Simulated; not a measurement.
**Zn₂Cd₃O₅ and its competing phases**

Method: DFT PBE, scalar-relativistic, plane waves, PAW. All cells share a 420 eV cutoff and Γ-centred k meshes spaced at most about 0.3 Å⁻¹ (about 0.25 or finer for metals, 2π included). No spin polarisation.

Formation energies are uncorrected and refer to the elements' standard structures at the same level (O₂ as a molecule).

These are static total energies at zero pressure.

The competitors are the elements and 7 reference phases of this chemical system (from databases or known types: CdO, CdO2, Zn3Cd, Zn5O12, ZnCdO2, ZnO, ZnO2), relaxed at the same level; other known phases may be missing.

The candidate was reached from: a relaxed cell, shaken at random and relaxed again.

```cif
data_structure
_symmetry_space_group_name_H-M 'C2'
_symmetry_Int_Tables_number 5
_cell_length_a 4.8151
_cell_length_b 5.3778
_cell_length_c 10.6138
_cell_angle_alpha 90.000
_cell_angle_beta 103.065
_cell_angle_gamma 90.000
_cell_volume 267.73
loop_
_atom_site_label
_atom_site_type_symbol
_atom_site_symmetry_multiplicity
_atom_site_Wyckoff_symbol
_atom_site_fract_x
_atom_site_fract_y
_atom_site_fract_z
_atom_site_occupancy
Zn1 Zn 4 c 0.56006 0.05335 0.69519 1
Cd1 Cd 2 b 0.50000 0.55681 0.50000 1
Cd2 Cd 4 c 0.19147 0.04813 0.89575 1
O1 O 4 c 0.15942 0.91269 0.69725 1
O2 O 4 c 0.70773 0.96944 0.88661 1
O3 O 2 b 0.50000 0.97589 0.50000 1
```

Problem. Where does it stand against these competitors?

Solution. Not stable. Its formation energy is -1.066 eV/atom. The lowest competing mixture at this composition is this:

```tsv
phase	space group	source	share of atoms	ΔE_f (eV/atom)
CdO	Fm-3m (No. 225)	textbook type	0.6000	-1.010
ZnO	P6_3mc (No. 186)	COD	0.4000	-1.424
```

The mixture lies at -1.176 eV/atom, and the candidate lies 110 meV/atom above it. The candidate matches no cell in the subsets of the Crystallography Open Database and the Materials Project at hand. It is metastable at best. Whether it is a true minimum wasn't tested by phonons.
